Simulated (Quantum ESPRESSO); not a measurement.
Wanted: the native input for a Quantum ESPRESSO 7.5 run.

```
Task                : single point
Functional          : PBE
Potentials or basis : SG15 PBE 1.2
Cutoff              : 1197 eV
Density cutoff      : 4789 eV
k mesh              : 5 × 5 × 4
Occupations         : fermi-dirac, width 0.05 eV
Spin                : no spin polarisation
Mixing beta         : 0.5
Most SCF iterations : 120
SCF threshold       : 4e-10 Ry
```

The system is CuO.

```
CELL_PARAMETERS angstrom
2.83633 0.00000 0.00000
-1.41816 2.45633 0.00000
0.00000 0.00000 2.76811
ATOMIC_POSITIONS crystal
Cu 0.00000 0.00000 0.00000
O 0.66667 0.33333 0.50000
```

Measurements of this composition are mostly on another form, of space group No. 15.

The input as run:

pw.in

```
&CONTROL
  calculation = 'scf'
  prefix = 'pwscf'
  outdir = './tmp'
  pseudo_dir = './pseudo'
  tprnfor = .true.
  tstress = .true.
  disk_io = 'nowf'
/
&SYSTEM
  ibrav = 0
  nat = 2
  ntyp = 2
  ecutwfc = 88
  nbnd = 19
  occupations = 'smearing'
  smearing = 'fd'
  degauss = 0.00367493
/
&ELECTRONS
  conv_thr = 4d-10
  electron_maxstep = 120
  mixing_beta = 0.5
/
ATOMIC_SPECIES
Cu    63.5460 Cu_ONCV_PBE-1.2.upf
O     15.9990 O_ONCV_PBE-1.2.upf
CELL_PARAMETERS angstrom
   2.8363251100    0.0000000000    0.0000000000
  -1.4181625500    2.4563296000    0.0000000000
   0.0000000000    0.0000000000    2.7681127800
ATOMIC_POSITIONS crystal
Cu     0.0000000000    0.0000000000    0.0000000000
O      0.6666666667    0.3333333333    0.5000000000
K_POINTS automatic
5 5 4 0 0 0
```

Potentials or basis: SG15 PBE 1.2.

The run is started by

```console
$ OMP_NUM_THREADS=1 mpirun -n 2 pw.x -nk 2 -in pw.in > pw.out
```

Results of the run:

```json
{"Pressure": "-0.6 GPa", "Band gap on the k mesh": "none (metal or under the smearing width)"}
```

Caveat: the k mesh is coarse (spacing up to 0.57 Å⁻¹), so the values aren't converged; an odd number of electrons without spin polarisation forces a metal; a magnetic or distorted state may lie lower; the run has no spin polarisation; semilocal functionals often make such compounds metallic where correlation or magnetic order opens a gap, which also shifts bond lengths.

Run time: 8.6 s on 2 MPI ranks on Arm Neoverse N1, on a shared host, peak memory 0.1 GiB a rank.
